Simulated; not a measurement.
Computed with DFT PBE, scalar-relativistic, plane waves, PAW. Settings: cutoff 420 eV, Γ-centred meshes spaced at most about 0.3 Å⁻¹, and about 0.25 Å⁻¹ or finer for metals (2π included), Gaussian smearing. No spin polarisation.

Temperature and zero-point effects are left out.

Compare these two cells of Ti2W3C5, each relaxed at this level.

1. Space group P-6m2 (No. 187), hexagonal, a = 2.954 Å, c = 14.017 Å. Ti has 6 C at 2.18–2.26 Å, 1 Ti at 2.70 Å and 1 W at 2.81 Å; W on a site of symmetry -6m2 is surrounded by 6 C at 2.21 Å and 8 W at 2.85–2.95 Å; W on a site of symmetry 3m is surrounded by 6 C at 2.16–2.24 Å, 1 Ti at 2.81 Å and 7 W at 2.85–2.95 Å; around C on a site of symmetry 3m lie 6 W at 2.21–2.24 Å; C on a second site of symmetry 3m is surrounded by 3 W at 2.16 Å and 3 Ti at 2.26 Å; 1 more site not described.

2. Space group P-6m2 (No. 187), hexagonal, a = 2.954 Å, c = 14.021 Å. Ti is surrounded by 6 C at 2.22–2.24 Å and 2 W at 2.79–2.80 Å; around W on a site of symmetry 3m lie 6 C at 2.17–2.22 Å, 1 Ti at 2.80 Å and 7 W at 2.85–2.95 Å; around W on a site of symmetry -6m2 lie 6 C at 2.19 Å, 2 Ti at 2.79 Å and 6 W at 2.95 Å; C on a site of symmetry 3m has 3 W at 2.17 Å and 3 Ti at 2.24 Å; C on a site of symmetry -6m2 is surrounded by 6 W at 2.22 Å; 1 more site not described.

Question: Which placement of the atoms is lower in energy, and by how much?

Answer: They are level within the accuracy (under 1 meV/atom apart). The two share one framework of sites and differ in which element sits where. Cell 1 has Ti and W ordered on tungsten carbide sites, space group P-6m2 (No. 187), 10.6 Å³/atom and no gap on its mesh; cell 2 has Ti and W ordered on tungsten carbide sites, space group P-6m2 (No. 187), 10.6 Å³/atom and no gap. Counting C atoms around Ti and W (those within 1.25 times the shortest such distance or 1.15 times the sum of covalent radii), cell 1 and cell 2 both have Ti 6, W 6. Both come from invented guesses.

The k mesh leaves some 4 meV/atom of noise in the energy of each metallic cell. These runs have no spin–orbit coupling, which can matter for W. Cells relaxed within their symmetry can be saddle points.
